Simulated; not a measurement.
## Is this Co₃W structure stable?

The cell was found from a structure generator's guess, not taken from experiment.

Method: DFT PBE, scalar-relativistic, plane waves, PAW. Settings of the last relaxation (4-atom cell): 420 eV, 18×14×10 k points, Gaussian smearing of 0.10 eV, collinear spin.

```cif
data_structure
_symmetry_space_group_name_H-M 'Pmmm'
_symmetry_Int_Tables_number 47
_cell_length_a 2.6297
_cell_length_b 3.5145
_cell_length_c 5.1621
_cell_angle_alpha 90.000
_cell_angle_beta 90.000
_cell_angle_gamma 90.000
_cell_volume 47.71
loop_
_atom_site_label
_atom_site_type_symbol
_atom_site_symmetry_multiplicity
_atom_site_Wyckoff_symbol
_atom_site_fract_x
_atom_site_fract_y
_atom_site_fract_z
_atom_site_occupancy
Co1 Co 1 c 0.00000 0.00000 0.50000 1
Co2 Co 2 t 0.50000 0.50000 0.73519 1
W1 W 1 a 0.00000 0.00000 0.00000 1
```

Formation energies are uncorrected and refer to the elements' standard structures at the same level.

Problem. These tests were run: energy against the elements; random kick, then relaxation without symmetry; phonons at Γ. What do they show?

Solution.

| test | result |
| --- | --- |
| energy against the elements | +0.06 eV/atom |
| random kick, then relaxation without symmetry | returns |
| phonons at Γ | lowest optical mode 108 cm⁻¹ |

It fails one test: energy against the elements. It may still be a metastable minimum.

These runs have no spin–orbit coupling, which can matter for W. Another magnetic order may lie lower. The kick test ran on a coarse mesh. The run for the phonons used a 20×14×10 k mesh and Gaussian smearing of 0.20 eV. The cell carries site moments Co 1.5, 0.6 (×2) μB.

Wall times, where recorded: PBE single point (4 atoms), 3.6 s; PBE cell relaxation (2 runs, 4 atoms), 15 s to 2.1 min each; PBE phonon run, 7.2 min. They ran on 4 threads of Intel Xeon 6975P-C (Granite Rapids). Launch command: `dft run input.yaml --threads 4 --pin off --max-ram 8192MiB --backend cpu --events-out ev --progress --plain --runs-dir out`. The times give a sense of scale, and aren't a controlled comparison. The hosts were shared with other jobs. The program was a development build.
